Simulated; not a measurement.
TeRh: from a trial structure to a relaxed crystal

All numbers below come from an electronic-structure code, DFT PBE, scalar-relativistic, plane waves, PAW. Cutoff 420 eV, Γ-centred k mesh, Gaussian smearing, no spin polarisation in the final step.

TeRh was placed on the rock salt structure type (Fm-3m, No. 225), with Te in place of Na, Rh in place of Cl, at a guessed volume.

```yaml
crystal:
  lattice:
    - [0.00000, 2.69985, 2.69985]
    - [2.69985, 0.00000, 2.69985]
    - [2.69985, 2.69985, 0.00000]
  atoms:
    - { symbol: Te, position: [0.00000, 0.00000, 0.00000] }
    - { symbol: Rh, position: [0.50000, 0.50000, 0.50000] }
```

Cell and atoms relax at zero pressure; the relaxation can't lower the symmetry of the start. After a coarse first stage the cell is made exact in the group found at 0.06 Å.

The zero of energy is the elements' standard structures at the same level; no fitted shifts are applied.

Q: Describe the relaxed structure.

A: It keeps Fm-3m (No. 225). The result has the rock salt structure. Conventional cell: a = 5.475 Å. Around Te lie 6 Rh at 2.74 Å; Rh is coordinated by 6 Te at 2.74 Å.

```
Te Rh
1.0
     0.00000    2.73756    2.73756
     2.73756    0.00000    2.73756
     2.73756    2.73756    0.00000
Te Rh
1 1
Direct
  0.00000 0.00000 0.00000
  0.50000 0.50000 0.50000
```

Q: What are its volume, energy, density and gap?

A: The volume per atom is 20.52 Å³ and the density is 9.33 g/cm³. The energy over the elements is -0.05 eV/atom and the gap on the 18×18×18 mesh is 0 eV (a metal).

The final run used a 18×18×18 mesh on its 2-atom cell and 0.10 eV smearing. For metals, differences of a few meV/atom aren't resolved. Spin–orbit coupling is left out. A structure relaxed within its symmetry needn't be a true minimum. The steps took of the order of 40 core-seconds in all.